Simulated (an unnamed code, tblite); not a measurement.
LuIO: GFN1-xTB, run from Python

These are simulated results from tblite 0.8.0, not measurements. The cell was built from a prototype and was relaxed with r2SCAN+rVV10 in plane waves (unnamed code). It may be hypothetical. All runs are without spin polarisation.

It is tetragonal, P4/nmm (No. 129); a = 3.843 Å, c = 9.151 Å in the conventional setting, 22.52 Å³ an atom. O has 4 Lu at 2.20 Å; Lu has 4 O at 2.20 Å and 4 I at 3.30 Å; I has 4 Lu at 3.30 Å.

tblite solves periodic systems at the zone centre alone, so the script builds a cluster of 3×3×1 conventional cells (54 atoms), which folds in a coarse mesh of k points.

Input script:

```python
import json
from ase import Atoms
from ase.build import make_supercell
from ase.units import Bohr, GPa, Hartree
from tblite.interface import Calculator

atoms = Atoms(['O', 'O', 'Lu', 'Lu', 'I', 'I'],
              cell=[[3.842857, 0.0, 0.0], [0.0, 3.842857, 0.0], [0.0, 0.0, 9.15086682]],
              scaled_positions=[[0.5, 0.5, 0.0], [0.0, 0.0, 0.0], [0.5, 0.0, 0.883909085], [0.0, 0.5, 0.116090915], [0.5, 0.0, 0.321345424], [0.0, 0.5, 0.678654576]],
              pbc=True)
cluster = make_supercell(atoms, [[3, 0, 0], [0, 3, 0], [0, 0, 1]])
calc = Calculator('GFN1-xTB', cluster.numbers, cluster.positions / Bohr, lattice=cluster.cell[:] / Bohr, periodic=cluster.pbc)
calc.set('temperature', 0.02 / Hartree)
calc.set('max-iter', 150)
res = calc.singlepoint()
levels = res.get('orbital-energies') * Hartree
nv = round(res.get('orbital-occupations').sum() / 2)
cells = len(cluster) // len(atoms)
out = {'energy_per_cell': res.get('energy') * Hartree / cells, 'homo': levels[nv - 1], 'lumo': levels[nv],
       'stress': (-res.get('virial') * Hartree / cluster.get_volume() / GPa).tolist(), 'charges': res.get('charges')[:len(atoms)].tolist(), 'electrons': 2 * nv / cells}
json.dump(out, open('results.json', 'w'))
for key, value in out.items():
    print(key, value)
```

Command: `python run.py`.

Output:

```
------------------------------------------------------------
  cycle        total energy    energy error   density error
------------------------------------------------------------
      1     -182.1815368874  -1.6247702E+02   9.9536742E-01
      2     -191.3233171811  -9.1417803E+00   5.0784337E-01
      3     -189.9054925059   1.4178247E+00   4.8257574E-01
      4     -137.9474717909   5.1958021E+01   1.6971667E+00
      5     -155.7521286806  -1.7804657E+01   1.3083756E+00
      6     -192.4280532690  -3.6675925E+01   2.9003688E-01
      7     -193.3486754937  -9.2062222E-01   2.2440800E-01
      8     -193.5382381684  -1.8956267E-01   2.0826799E-01
      9     -193.6706095116  -1.3237134E-01   1.9072773E-01
     10     -194.0081443671  -3.3753486E-01   1.5837872E-01
     11     -194.0372572660  -2.9112899E-02   1.5468653E-01
     12     -194.0454973143  -8.2400483E-03   1.5363181E-01
     13     -194.3833999855  -3.3790267E-01   1.0222047E-01
     14     -194.6211543101  -2.3775432E-01   3.7023740E-02
     15     -194.6533258657  -3.2171556E-02   1.1314101E-02
     16     -194.6560197653  -2.6938996E-03   4.1235730E-03
     17     -194.6563358631  -3.1609778E-04   1.1025761E-03
     18     -194.6563489042  -1.3041094E-05   1.9676364E-04
     19     -194.6563489931  -8.8916551E-08   1.5800985E-04
     20     -194.6563492888  -2.9567965E-07   8.1108942E-05
     21     -194.6563493312  -4.2468145E-08   6.6072467E-05
     22     -194.6563494751  -1.4390804E-07   8.5201046E-06
------------------------------------------------------------

energy_per_cell -588.5410075180127
homo -12.783664963936342
lumo -11.315169423666362
stress [[165.4664398507959, 1.2779077063089237, -95.48409023376604], [1.2779077063089235, 164.43566639537275, 95.03525525186001], [-95.48409023376604, 95.03525525186001, -473.4953013621027]]
charges [-0.7169492951314922, -0.7169481380387739, 0.8344058118135218, 0.834427905969809, -0.1174634401947966, -0.11746120193770468]
electrons 32.0
```

The cycle table is in hartree for the whole cluster, and the lines after it are in eV (the energy for one cell). The printed stress is in GPa and positive in compression, and the pressure is its mean diagonal.

GFN1-xTB gives a gap of 1.47 eV. On the same cell, plane-wave PBE (unnamed code, 6×6×4 k points and the special points) gives a gap of 3.25 eV and r2SCAN a gap of 3.68 eV; on shared hosts these took about 17 and 35 core-seconds on the 6-atom cell. Spin-orbit coupling, left out in all these runs, can cut or reorder the gap by tenths of an eV, up to about 1 eV with Pb or Bi. xTB was fitted to molecules, so gaps, charges and pressures of solids can be far off, and the gap also depends on the size of the cluster.

The same script was run on cells scaled at fixed shape and fractional coordinates:

```csv
volume (Å³/atom),energy (meV/atom),"pressure (GPa, positive in compression)",gap (eV)
19.82,2256.6,1.02,1.23
21.17,2428.2,-22.09,1.45
22.52,0.0,-47.86,1.47
23.87,522.1,-56.64,1.41
25.23,2327.0,-51.78,1.35
```

The pressure crosses zero near 19.9 Å³/atom, but the curve is too rough for a fit. Between some volumes the energy jumps against the pressure, likely to another self-consistent state.

xTB was fitted mostly to molecules, and a small cluster samples few k points, so gaps, pressures and kinks along a curve can be far from a solid's.

Spin-orbit coupling is left out, which matters wherever the heavy atoms make up the band edges.
